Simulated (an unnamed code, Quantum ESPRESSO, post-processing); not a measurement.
# Gate doping of blue phosphorene, 2 layers, AB stacking, part 4 of 8

Wanted: induced charge and band edges of blue phosphorene, 2 layers, AB stacking beside a charged plate.

Quantum ESPRESSO 7.5; plane-wave DFT, LDA, GBRV ultrasoft pseudopotentials; geometry by the unnamed code with PAW datasets.

So far. Step 3 (Ground state: neutral sheet, no gate): The run needed 15 iterations to bring the estimated error under 1e-07 Ry. Step 6 (Band structure: neutral sheet, no gate): Along this path the valence top lies between K and Γ and the conduction bottom between Γ and M.

**7. SCF with pw.x: charge -0.0186 e against a gate**

gate = .true. adds a charged plate at zgate that balances tot_charge; a barrier (block_1 to block_2, block_height) keeps the electrons off it, and dipfield leaves the far side free of field. Negative tot_charge adds electrons. The total energies that the log prints beside a gate are not used here.

Contents of g1.in:

```
&control
  prefix = 'g1'
  outdir = './out'
  pseudo_dir = './pseudo'
  calculation = 'scf'
  tprnfor = .true.
  tefield = .true.
  dipfield = .true.
  gate = .true.
/
&system
  ibrav = 0
  nat = 4
  ntyp = 1
  ecutwfc = 40
  ecutrho = 200
  occupations = 'smearing'
  smearing = 'fd'
  degauss = 0.004
  edir = 3
  emaxpos = 0.196783
  eopreg = 0.01
  eamp = 0.0
  zgate = 0.208783
  block = .true.
  block_1 = 0.136789
  block_2 = 0.280778
  block_height = 2.0
  tot_charge = -0.0186
  nbnd = 16
/
&electrons
  conv_thr = 1e-07
  mixing_beta = 0.4
  electron_maxstep = 120
  mixing_mode = 'local-TF'
  startingpot = 'file'
/
ATOMIC_SPECIES
  P   30.9738  p_lda_v1.5.uspp.F.UPF
CELL_PARAMETERS angstrom
  3.25734641198317 0.00000000000000 -0.00000000000000
  -1.62867320599159 2.82094474170352 0.00000000000000
  -0.00000000000000 0.00000000000000 27.78000000000000
ATOMIC_POSITIONS crystal
  P   0.666666666667 0.333333333333 0.395300604850
  P   0.333333333333 0.666666666667 0.440039868693
  P   -0.000000000000 -0.000000000000 0.559960130806
  P   0.666666666667 0.333333333333 0.604699395651
K_POINTS automatic
  12 12 1 0 0 0
```

Launch:

```sh
cp -r out/g0.save out/g1.save
OMP_NUM_THREADS=1 mpirun -n 4 pw.x -nk 4 -in g1.in > g1.out
```

Log:

```text
[banner, memory and clock lines left out]
Program PWSCF v.7.5 starts
[citation notice left out]

[...]
Message from routine setup:
[...]
bravais-lattice index     =            0
     lattice parameter (alat)  =       6.1555  a.u.
     unit-cell volume          =    1722.6116 (a.u.)^3
     number of atoms/cell      =            4
     number of atomic types    =            1
     number of electrons       =        20.02
     number of Kohn-Sham states=           16
     kinetic-energy cutoff     =      40.0000  Ry
     charge density cutoff     =     200.0000  Ry
     scf convergence threshold =      1.0E-07
     mixing beta               =       0.4000
     number of iterations used =            8  local-TF  mixing
     Exchange-correlation=  SLA  PZ   NOGX NOGC
                           (   1   1   0   0   0   0   0)

[...]
PseudoPot. # 1 for P  read from file:
     ./pseudo/p_lda_v1.5.uspp.F.UPF
     Pseudo is Ultrasoft + core correction, Zval =  5.0
     Generated by new atomic code, or converted to UPF format
     Using radial grid of  903 points,  6 beta functions with:
                l(1) =   0
                l(2) =   0
                l(3) =   1
                l(4) =   1
                l(5) =   2
                l(6) =   2
     Q(r) pseudized with  8 coefficients,  rinner =    1.300   1.300   1.300
                                                       1.300   1.300

     atomic species   valence    mass     pseudopotential
     P                 5.00    30.97380     P ( 1.00)

      6 Sym. Ops. (no inversion) found ( 6 have fractional translation)

                                    s                        frac. trans.

      isym =  1     identity

 cryst.   s( 1) = (     1          0          0      )
                  (     0          1          0      )
                  (     0          0          1      )

 cart.    s( 1) = (  1.0000000 -0.0000000  0.0000000 )
                  (  0.0000000  1.0000000  0.0000000 )
                  (  0.0000000  0.0000000  1.0000000 )

      isym =  2     120 deg rotation - cryst. axis [0,0,1]

 cryst.   s( 2) = (     0          1          0      )
                  (    -1         -1          0      )
                  (     0          0          1      )

 cart.    s( 2) = ( -0.5000000 -0.8660254  0.0000000 )
                  (  0.8660254 -0.5000000  0.0000000 )
                  (  0.0000000  0.0000000  1.0000000 )

      isym =  3     120 deg rotation - cryst. axis [0,0,-1]

 cryst.   s( 3) = (    -1         -1          0      )
                  (     1          0          0      )
                  (     0          0          1      )

 cart.    s( 3) = ( -0.5000000  0.8660254  0.0000000 )
                  ( -0.8660254 -0.5000000  0.0000000 )
                  (  0.0000000  0.0000000  1.0000000 )

      isym =  4     inv. 180 deg rotation - cart. axis [1,0,0]

 cryst.   s( 4) = (    -1          0          0      )
                  (     1          1          0      )
                  (     0          0          1      )

 cart.    s( 4) = ( -1.0000000 -0.0000000  0.0000000 )
                  (  0.0000000  1.0000000  0.0000000 )
                  (  0.0000000  0.0000000  1.0000000 )

      isym =  5     inv. 180 deg rotation - cryst. axis [0,1,0]

 cryst.   s( 5) = (     1          1          0      )
                  (     0         -1          0      )
                  (     0          0          1      )

 cart.    s( 5) = (  0.5000000  0.8660254  0.0000000 )
                  (  0.8660254 -0.5000000  0.0000000 )
                  (  0.0000000  0.0000000  1.0000000 )

      isym =  6     inv. 180 deg rotation - cryst. axis [1,1,0]

 cryst.   s( 6) = (     0         -1          0      )
                  (    -1          0          0      )
                  (     0          0          1      )

 cart.    s( 6) = (  0.5000000 -0.8660254  0.0000000 )
                  ( -0.8660254 -0.5000000  0.0000000 )
                  (  0.0000000  0.0000000  1.0000000 )

[...]
number of k points=    19  Fermi-Dirac smearing, width (Ry)=  0.0040
[...]
Dense  grid:    82119 G-vectors     FFT dimensions: (  27,  27, 240)

     Smooth grid:    59071 G-vectors     FFT dimensions: (  27,  27, 216)

     Adding charged plate to compensate the charge of the system - add_gatefield
     see PRB 89, 245406 (2014), works only for 2D systems perpendicular to z
                                i.e. 3rd lattice vector is (0,0,c)

        prefactor of the potential in [Ha a.u.]:    -0.003562
               position of the gate within cell:     0.20878
         ion-gate + gate-gate contribution to the total energy:    -1.488088
                         gate-gate contribution:     0.000580

        Adding potential to prevent charge spilling into region of the gate
        Potential is linearly increased and decreased within the first/last eopreg of block_size
        block_size =  0.14399 in units of unit cell length
        block_height =  2.00000 in Ry

     The initial density is read from file :
     ./out/g1.save/charge-density

     starting charge      20.0000, renormalised to      20.0186

     negative rho (up, down):  3.185E-04 0.000E+00

     Adding external electric field

     Computed dipole along edir(3) :
        Elec. dipole         -1.5469 Ry au,         -3.9319 Debye
[...]
[...]
------------------
[...]
negative rho (up, down):  2.265E-03 0.000E+00

[...]
Dipole               -0.1186 Ry au,         -0.3014 Debye
[...]
total energy              =     -63.46490629 Ry
     estimated scf accuracy    <       0.00018543 Ry

[...]
iteration # 11     ecut=    40.00 Ry     beta= 0.40
[...]
[...]
------------------
[...]
negative rho (up, down):  4.201E-04 0.000E+00

[...]
Dipole               -0.1576 Ry au,         -0.4005 Debye
[...]
total energy              =     -63.46488283 Ry
     estimated scf accuracy    <       0.00000191 Ry

     iteration # 12     ecut=    40.00 Ry     beta= 0.40
[...]
[...]
------------------
[...]
negative rho (up, down):  3.623E-04 0.000E+00

[...]
Dipole               -0.1583 Ry au,         -0.4025 Debye
[...]
total energy              =     -63.46488382 Ry
     estimated scf accuracy    <       0.00000035 Ry

     iteration # 13     ecut=    40.00 Ry     beta= 0.40
[...]
[...]
------------------
[...]
negative rho (up, down):  3.553E-04 0.000E+00

[...]
Dipole               -0.1582 Ry au,         -0.4021 Debye
[...]
total energy              =     -63.46488400 Ry
     estimated scf accuracy    <       0.00000010 Ry

     iteration # 14     ecut=    40.00 Ry     beta= 0.40
[...]
[...]
------------------
[...]
negative rho (up, down):  3.516E-04 0.000E+00

[...]
Dipole               -0.1580 Ry au,         -0.4016 Debye
[...]
End of self-consistent calculation

          k = 0.0000 0.0000 0.0000 (  7389 PWs)   bands (ev):

   -16.8413 -16.7163  -9.4474  -8.7347  -3.7744  -2.6797  -2.6797  -2.5788
    -2.5788  -2.1885   1.2147   1.2978   1.2978   1.3527   1.4394   1.4394

     occupation numbers
     1.0000   1.0000   1.0000   1.0000   1.0000   1.0000   1.0000   1.0000
     1.0000   1.0000   0.0000   0.0000   0.0000   0.0000   0.0000   0.0000

          k = 0.0000 0.0962 0.0000 (  7347 PWs)   bands (ev):

   -16.7276 -16.6027  -9.3604  -8.6598  -3.7279  -3.5730  -3.4692  -2.9368
    -2.8333  -2.1311   0.9711   1.1131   1.6187   1.7651   2.0938   2.2234

     occupation numbers
     1.0000   1.0000   1.0000   1.0000   1.0000   1.0000   1.0000   1.0000
     1.0000   1.0000   0.0000   0.0000   0.0000   0.0000   0.0000   0.0000

[...]
the Fermi energy is    -1.0238 ev

!    total energy              =     -63.46488402 Ry
     estimated scf accuracy    <       0.00000001 Ry
     smearing contrib. (-TS)   =      -0.00023704 Ry
     internal energy E=F+TS    =     -63.46464698 Ry

     The total energy is F=E-TS. E is the sum of the following terms:
     one-electron contribution =    -647.25685596 Ry
     hartree contribution      =     327.37023037 Ry
     xc contribution           =     -23.58180071 Ry
     ewald contribution        =     281.49168479 Ry
     electric field correction =       0.00018212 Ry
     gate field correction     =      -1.48808760 Ry

     convergence has been achieved in  14 iterations

     negative rho (up, down):  3.516E-04 0.000E+00

     Forces acting on atoms (cartesian axes, Ry/au):

     atom    1 type  1   force =     0.00000000    0.00000000    0.00894264
     atom    2 type  1   force =     0.00000000    0.00000000   -0.00871808
     atom    3 type  1   force =     0.00000000    0.00000000    0.00791995
     atom    4 type  1   force =     0.00000000    0.00000000   -0.00814452
     The non-local contrib.  to forces
     atom    1 type  1   force =     0.00000000    0.00000000    0.34890181
     atom    2 type  1   force =     0.00000000    0.00000000   -0.36520921
     atom    3 type  1   force =     0.00000000    0.00000000    0.36239629
     atom    4 type  1   force =     0.00000000   -0.00000000   -0.35378473
     The ionic contribution  to forces
     atom    1 type  1   force =    -0.00000000    0.00000000  -19.23822337
     atom    2 type  1   force =     0.00000000   -0.00000000   -6.42709631
     atom    3 type  1   force =     0.00000000   -0.00000000    6.42709627
     atom    4 type  1   force =    -0.00000000    0.00000000   19.23822341
     The local contribution  to forces
     atom    1 type  1   force =    -0.00000000    0.00000000   18.88009970
     atom    2 type  1   force =     0.00000000   -0.00000000    6.73630953
     atom    3 type  1   force =    -0.00000000    0.00000000   -6.78697887
     atom    4 type  1   force =    -0.00000000    0.00000000  -18.92726068
     The core correction contribution to forces
     atom    1 type  1   force =     0.00000000   -0.00000000   -0.01567504
     atom    2 type  1   force =    -0.00000000    0.00000000    0.01668243
     atom    3 type  1   force =     0.00000000    0.00000000   -0.01654393
     atom    4 type  1   force =     0.00000000   -0.00000000    0.01590753
     The Hubbard contrib.    to forces
     atom    1 type  1   force =     0.00000000    0.00000000    0.00000000
     atom    2 type  1   force =     0.00000000    0.00000000    0.00000000
     atom    3 type  1   force =     0.00000000    0.00000000    0.00000000
     atom    4 type  1   force =     0.00000000    0.00000000    0.00000000
     The SCF correction term to forces
     atom    1 type  1   force =    -0.00000000    0.00000000    0.00016243
     atom    2 type  1   force =    -0.00000000   -0.00000000    0.00010517
     atom    3 type  1   force =    -0.00000000   -0.00000000    0.00000187
     atom    4 type  1   force =    -0.00000000    0.00000000    0.00000843

     Gate contribution to forces:
     atom    1 type  1   force =     0.00000000    0.00000000    0.02232954
     atom    2 type  1   force =     0.00000000    0.00000000    0.01914273
     atom    3 type  1   force =     0.00000000    0.00000000    0.01060074
     atom    4 type  1   force =     0.00000000    0.00000000    0.00741394

     Total force =     0.016883     Total SCF correction =     0.000194

[...]
```

This step gave:

* Fermi energy: -1.024 eV

The run needed 14 iterations to bring the estimated error under 1e-07 Ry.

**8. Density by pp.x**

Contents of g1.rho.in:

```
&inputpp
  prefix = 'g1'
  outdir = './out'
  filplot = 'g1.rho.dat'
  plot_num = 0
/
```

Launch:

```sh
OMP_NUM_THREADS=1 mpirun -n 4 pp.x -in g1.rho.in > g1.rho.out
```

This step gave:

```
electrons by integration : 20.02 e
```

The density integrates to 20.019 electrons, as the 20.02 of the input ask.

**9. Electrostatic potential**

The potential should show the barrier, the kink at the plate, the step of the dipole correction and a flat far side.

Contents of g1.pot.in:

```
&inputpp
  prefix = 'g1'
  outdir = './out'
  filplot = 'g1.pot.dat'
  plot_num = 11
/
```

Launch:

```sh
OMP_NUM_THREADS=1 mpirun -n 4 pp.x -in g1.pot.in > g1.pot.out
```

Log:

```text
[banner, memory and clock lines left out]
Program POST-PROC v.7.5 starts
[citation notice left out]

[...]
./out/g1.save/

[...]
negative rho (up, down):  3.516E-04 0.000E+00

     Adding external electric field

     Computed dipole along edir(3) :
        Dipole               -0.1580 Ry au,         -0.4016 Debye
        Dipole field         -0.0012 Ry au,

        Potential amp.        0.1198 Ry
        Total length         51.9716 bohr

     Calling punch_plot, plot_num =  11

     Adding external electric field

     Computed dipole along edir(3) :
        Dipole               -0.1580 Ry au,         -0.4016 Debye
        Dipole field         -0.0012 Ry au,

        Potential amp.        0.1198 Ry
        Total length         51.9716 bohr

     Writing data to file  g1.pot.dat
     Message from routine chdens:
     namelist plot not found or invalid, exiting
```

The potential energy, planar mean oscillates, so the rows of the table below give means over windows of 2.32 Å about each position, cut where the curve ends. Its maxima inside the range that stand out by 2 % of the span (Å: eV): 5.3: 32.1, 11.6: -9.98, 13.9: 4.03, 16.2: -9.88. Its minima: 11.0: -15.2, 12.2: -15.1, 15.6: -15.0, 16.8: -15.1.

Electrostatic potential energy of an electron, with the sawtooth; zero at the Fermi level. The potential energy, planar mean by z; means over each step:

z (Å), potential energy, planar mean (eV) and a bar from the least value:
```
     1.16        4.9 ########
     3.48       13.1 ###############
     5.80       31.2 ##############################
     8.12       12.3 ###############
    10.44       -5.2 
    12.76       -5.2 
    15.08       -5.5 
    17.40       -4.6 #
    19.72        4.8 ########
    22.04        4.9 ########
    24.36        4.9 ########
    26.68        4.9 ########
```

**10. Induced charge**

The planar mean oscillates, so the rows of the table below give means over windows of 1 Å about each position, cut where the curve ends. Its maxima inside the range that stand out by 2 % of the span (Å: e/Å³): 10.0: 0.00145, 11.5: 3.6e-4, 14.6: 2.5e-4, 16.1: 1.7e-4. Its minima: 7.8: -1.0e-4, 10.9: 2.7e-4, 13.1: -3.3e-4, 15.3: 2.3e-5, 16.9: -3.9e-5.

The planar mean by z; means over each step:

z (Å), planar mean (e/Å³) and a bar from the least value:
```
        4    0.00000 #####
        5    0.00000 #####
        6    0.00000 #####
        7   -0.00003 #####
        8   -0.00005 ####
        9    0.00051 ################
       10    0.00123 ##############################
       11    0.00036 #############
       12    0.00000 #####
       13   -0.00027 
       14    0.00007 #######
       15    0.00012 ########
       16    0.00012 ########
       17   -0.00003 #####
       18    0.00000 #####
       19    0.00000 #####
       20    0.00000 #####
       21    0.00000 #####
       22    0.00000 #####
```

Table of running integral, electrons below z by z:

```
z (Å)  running integral, electrons below z (e/Å²)
    5                                     -6.1e-8
    6                                     -8.5e-7
    7                                     -1.2e-5
    8                                     -8.7e-5
    9                                      6.9e-5
   10                                     0.00117
   11                                     0.00187
   12                                     0.00209
   13                                     0.00187
   14                                     0.00173
   15                                     0.00192
   16                                     0.00200
   17                                     0.00204
   18                                     0.00202
   19                                     0.00203
   20                                     0.00202
   21                                     0.00202
   22                                     0.00202
   23                                     0.00202
   24                                     0.00202
   25                                     0.00202
   26                                     0.00202
   27                                     0.00202
```

[end of part 4 of 8]

[Logs are printed without paths, hosts, clocks, repeated set-up lines and the standing remarks that a program may print on its own settings, such as how far it seeks lower states.]

[Hosts, paths, dates, database ids (printed as entryN), source tags and the programs' standing remarks are cut or masked in the printed files.]

[Maps of the electrostatic potential energy from the unnamed code leave out the sawtooth potential of an applied field or a dipole correction, so their vacuum need not be flat; planar profiles and work functions include it.]
